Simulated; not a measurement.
## LiNbO3 under strain: Quadrupolar parameters

The cell is a COD entry, relaxed with PBE at fixed cell and then changed (z stretched by 3 %, ions relaxed).

```
CELL_PARAMETERS angstrom
2.60600 1.50457 4.92889
-2.60600 1.50457 4.92889
0.00000 -3.00915 4.92889
ATOMIC_POSITIONS crystal
Li 0.35662 0.35662 0.35662
Li 0.64338 0.64338 0.64338
Nb 0.14455 0.14455 0.14455
Nb 0.85545 0.85545 0.85545
O 0.56134 0.95392 0.21349
O 0.21349 0.56134 0.95392
O 0.95392 0.21349 0.56134
O 0.43866 0.04608 0.78651
O 0.78651 0.43866 0.04608
O 0.04608 0.78651 0.43866
```

Atoms are numbered from 1 in the order listed; like atoms form one site, named after its first atom.

The numbers come from a DFT calculation (PBE, plane waves and PAW, scalar-relativistic, 420 eV cutoff, Γ-centred 7×7×7 k-points, Fermi–Dirac smearing 0.02 eV).

V_zz is the principal component of the electric field gradient with the largest magnitude, η = (V_xx − V_yy)/V_zz and C_Q = eQV_zz/h.

⁷Li: I = 3/2, Q = -40.10 mb; ⁹³Nb: I = 9/2, Q = -320.0 mb; ¹⁷O: I = 5/2, Q = -25.58 mb. Quadrupole moments are those of Pyykkö's year-2017 table.

(1) Which values are expected at the nuclei?

## Answers

(1) 

```json
{"site": "Li", "atoms (order as listed)": "1, 2", "first shell": "6 O at 2.17–2.31 Å", "V_xx, V_yy, V_zz (10²¹ V/m²)": "-0.010, -0.010, 0.020", "η": "0.00", "C_Q (MHz)": "-0.019"}
{"site": "Nb", "atoms (order as listed)": "3, 4", "first shell": "6 O at 1.89–2.15 Å", "V_xx, V_yy, V_zz (10²¹ V/m²)": "-3.45, -3.45, 6.89", "η": "0.00", "C_Q (MHz)": "-53.3"}
{"site": "O", "atoms (order as listed)": "5, 6, 7, 8, 9, 10", "first shell": "2 Nb at 1.89–2.15 Å, 2 Li at 2.17–2.31 Å", "V_xx, V_yy, V_zz (10²¹ V/m²)": "-0.32, -1.66, 1.99", "η": "0.67", "C_Q (MHz)": "-1.23"}
```

An axis of threefold or higher order runs through Li and Nb, so V_zz lies along it and η is zero.

Without spin–orbit coupling (the program notes it for Nb) the gradients can shift by some per cent, and by up to a factor of two, as the program warns.

Timing: the run behind this (10 atoms in its input) needed 14 s (wall time) on 4 threads of Intel Xeon Platinum 8488C (Sapphire Rapids), with a peak memory of 0.66 GiB. Launch command: `dft run input.yaml --threads 4 --pin off --max-ram 8192MiB --backend cpu --events-out ev --progress --plain --runs-dir out`. The host was shared with other jobs. The program was a development build.
